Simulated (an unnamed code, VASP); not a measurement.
# Two plane-wave programs on CdS

Contents of INCAR:

```
SYSTEM = CdS
ALGO = Normal
EDIFF = 1E-7
EDIFFG = -0.04
ENCUT = 600
GGA = PE
IBRION = 2
ISIF = 3
ISMEAR = 0
LASPH = .TRUE.
LCHARG = .FALSE.
LREAL = .FALSE.
LWAVE = .FALSE.
NELM = 60
NSW = 90
PREC = Accurate
SIGMA = 0.1
```

Contents of KPOINTS:

```
k-points
0
G
  4 4 4
  0 0 0
```

File POSCAR:

```
CdS
1.0
    0.0000000000      3.7551168270      3.7551168270
    3.7551168270      0.0000000000      3.7551168270
    3.7551168270      3.7551168270      0.0000000000
Cd S
2 2
Direct
    0.5000000000      0.5000000000      0.5000000000
    0.7500000000      0.7500000000      0.7500000000
    0.0000000000      0.0000000000      0.0000000000
    0.2500000000      0.2500000000      0.2500000000
```

Input for the unnamed code:

```yaml
crystal:
  lattice:
    - [0.0, 3.755116827, 3.755116827]
    - [3.755116827, 0.0, 3.755116827]
    - [3.755116827, 3.755116827, 0.0]
  atoms:
    - { symbol: Cd, position: [0.5, 0.5, 0.5] }
    - { symbol: Cd, position: [0.75, 0.75, 0.75] }
    - { symbol: S, position: [0.0, 0.0, 0.0] }
    - { symbol: S, position: [0.25, 0.25, 0.25] }
basis:
  ecutwfc: 420
kpoints:
  mp_grid: { grid: [4, 4, 4] }
hamiltonian:
  xc: pbe
scf:
  occupations: { method: gaussian, width: 0.1 }
  lower_state_search: "off"
output:
  forces: true
  stress: true
  eigenvalues: true
relax:
  adjacent_minimum: "off"
  f_tol: 0.04
  max_steps: 70
  cell: { stress_tol: 0.4 }
```

Alike in both runs: task relaxation of cell and atoms; functional PBE; k mesh 4 × 4 × 4; occupations gaussian, width 0.1 eV; no spin polarisation.

```csv
,VASP,unnamed code
version,VASP 6.6.1,unnamed code
potentials or method,"VASP PAW PBE potentials, release 64 (Cd, S)","scalar-relativistic, plane waves, PAW"
plane-wave cutoff (eV),600,420
valence electrons in the cell,36,52
```

VASP gave:

| Property | Result |
| --- | --- |
| gap on the k mesh at the Fermi level, each at its own relaxed structure (eV) | none |
| relaxed volume (Å³/atom) | 20.05 |
| relaxed cell length with the largest relative difference (Å) | 4.840 |
| energy change over the relaxation (meV/atom) | -232 |

**Question.** Estimate the unnamed code's values.

**Answer.** gap on the k mesh at the Fermi level, each at its own relaxed structure (eV): none; relaxed volume (Å³/atom): 19.86; relaxed cell length with the largest relative difference (Å): 4.825; energy change over the relaxation (meV/atom): -237.

A gap of «none» marks a metal or a gap that the smearing closes. The two sets of potentials don't hold the same shells in valence.

Caveats: the k mesh is coarse (spacing up to 0.36 Å⁻¹), so the values aren't converged; the volume moved by over 15 % (VASP).

Run times:

- unnamed code: 19 s of wall time on 1 thread of an Arm Neoverse N1, started by `dft run input.yaml --threads 1 --pin off --max-ram 2560MiB --backend cpu --events-out ev --progress --plain --runs-dir out`.

Each run was timed once on a shared host, so it is rough. The unnamed code's time covers its whole relaxation, of 7 steps. The unnamed code was a development build. These times show the scale of the cost.
